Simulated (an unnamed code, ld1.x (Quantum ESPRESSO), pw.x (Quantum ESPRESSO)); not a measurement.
# Zr (Z = 40): does the TM potential hold in the solid?

```json
{"Element": "zirconium", "Generator": "ld1.x (Quantum ESPRESSO) 7.5", "Type": "norm-conserving Troullier–Martins (Kleinman–Bylander form)", "Functional": "PBE", "Relativity": "scalar-relativistic", "Frozen core": "[Kr]", "Valence charge": "4", "Reference configuration": "4d2.5 5s1.5 5p0", "Partial waves": "5p (bound, empty): rc 4.15 bohr; 4d (bound): rc 1.85 bohr; 5s (bound): rc 3.15 bohr", "Local potential": "the s channel", "Core correction": "Bessel-smoothed model core inside 1.10 bohr"}
```

Atomic tests: cutoffs needed: 30 Ry and 40 Ry (the cutoffs (Ry, on a coarse ladder) from which the occupation-weighted sum of valence levels, in a spherical-Bessel basis at the reference potential, stays within 10 and 1 mRy of its value at 400 Ry); ghost test: no extra level below or beside the all-electron valence levels (p, d, s, f tested) (spherical-Bessel basis up to 400 Ry, 20 bohr box); largest excitation error: -247 meV (all-electron minus pseudo) for 4d1 5s2 5p0, out of 7 test configurations.

Crystal test: sc Zr in pw.x 7.5, no spin, 11³ k-points, Fermi–Dirac smearing 0.01 Ry, cutoffs 50/200 Ry. The reference is all-electron LAPW (unnamed code) with the same functional, mesh and smearing; V0 and B0 come from Birch–Murnaghan fits to the pressures at five volumes. Errors are pseudo minus all-electron; Δ is the rms difference of the E(V) curves that follow from these fits, minima aligned, over ±6 % about the mean V0. Mesh and smearing are coarse, so the numbers serve the comparison and aren't converged zero-temperature values; the lattice is a test structure that the element need not adopt.

```tsv
V (Å³/atom)	P all-electron (GPa)	P pseudo (GPa)
23.789	3.03	6.70
24.415	1.13	4.49
25.041	-0.56	2.50
25.667	-2.07	0.72
26.293	-3.42	-0.87
```

All-electron: a0 = 2.917 Å (V0 = 24.83 Å³/atom), B0 = 65.9 GPa.

Pseudopotential: mean pressure error (GPa): +3.09; a0 (Å): 2.960; a0 error (%): +1.48; B0 error (%): +0.8; Δ (meV/atom): 16.2. The largest radius (4.15 bohr) exceeds half the bond length (2.76 bohr), so the spheres overlap, which is one possible source of error among others. This is a poor potential for the solid.

Question: At the middle volume, how do free energy and pressure move when the wave cutoff is lowered (ecutrho kept at four times it)?

Answer:

```
cutoff (Ry)  shift of F (meV/atom)  shift of P (GPa)
         22                 +680.0            -13.84
         30                  +83.3             -2.77
         40                   +2.5             -0.17
```

Input at the middle volume:

```
&control
  calculation='scf', prefix='x', pseudo_dir='./', outdir='./tmp', tstress=.true., disk_io='low'
/
&system
  ibrav=0, nat=1, ntyp=1, ecutwfc=50, ecutrho=200, nbnd=9,
  occupations='smearing', smearing='fd', degauss=0.01
/
&electrons
  conv_thr=1e-09, mixing_beta=0.4, electron_maxstep=70
/
ATOMIC_SPECIES
Zr 1.0 Zr.UPF
CELL_PARAMETERS angstrom
  2.92561533 0.00000000 0.00000000
  0.00000000 2.92561533 0.00000000
  0.00000000 0.00000000 2.92561533
ATOMIC_POSITIONS crystal
Zr 0.0000 0.0000 0.0000
K_POINTS automatic
11 11 11 0 0 0
```

```bash
pw.x < Zr.scf.in > Zr.scf.out
```

Lines of the output:

```
Message from routine setup:
     using ibrav=0 with symmetry is DISCOURAGED, use correct ibrav instead
     lattice parameter (alat)  =       5.5286  a.u.
     unit-cell volume          =     168.9850 (a.u.)^3
     number of electrons       =         4.00
     number of Kohn-Sham states=            9
     kinetic-energy cutoff     =      50.0000  Ry
     charge density cutoff     =     200.0000  Ry
     scf convergence threshold =      1.0E-09
     Exchange-correlation= PBE
     number of k points=    56  Fermi-Dirac smearing, width (Ry)=  0.0100
     iteration #  1     ecut=    50.00 Ry     beta= 0.40
     total energy              =     -21.47637670 Ry
     estimated scf accuracy    <       0.01598529 Ry
     iteration #  2     ecut=    50.00 Ry     beta= 0.40
     total energy              =     -21.47645564 Ry
     estimated scf accuracy    <       0.00273714 Ry
     iteration #  3     ecut=    50.00 Ry     beta= 0.40
     total energy              =     -21.47682587 Ry
     estimated scf accuracy    <       0.00018469 Ry
     iteration #  4     ecut=    50.00 Ry     beta= 0.40
     total energy              =     -21.47683160 Ry
     estimated scf accuracy    <       0.00000322 Ry
     iteration #  5     ecut=    50.00 Ry     beta= 0.40
     total energy              =     -21.47683212 Ry
     estimated scf accuracy    <       0.00000005 Ry
     iteration #  6     ecut=    50.00 Ry     beta= 0.40
     total energy              =     -21.47683213 Ry
     estimated scf accuracy    <       0.00000001 Ry
     iteration #  7     ecut=    50.00 Ry     beta= 0.40
     the Fermi energy is     7.2285 ev
!    total energy              =     -21.47683214 Ry
     estimated scf accuracy    <          3.2E-11 Ry
     smearing contrib. (-TS)   =      -0.00792521 Ry
     The total energy is F=E-TS. E is the sum of the following terms:
     one-electron contribution =       5.10862173 Ry
     hartree contribution      =       0.10281890 Ry
     xc contribution           =     -18.46910714 Ry
     ewald contribution        =      -8.21124042 Ry
     convergence has been achieved in   7 iterations
          total   stress  (Ry/bohr**3)                   (kbar)     P=       25.03
```

The run at the middle volume (56 k-points, 7 iterations) took about 3.6 s on one core of a shared host (Neoverse-V1, 32 threads, 247 GiB, load 17).
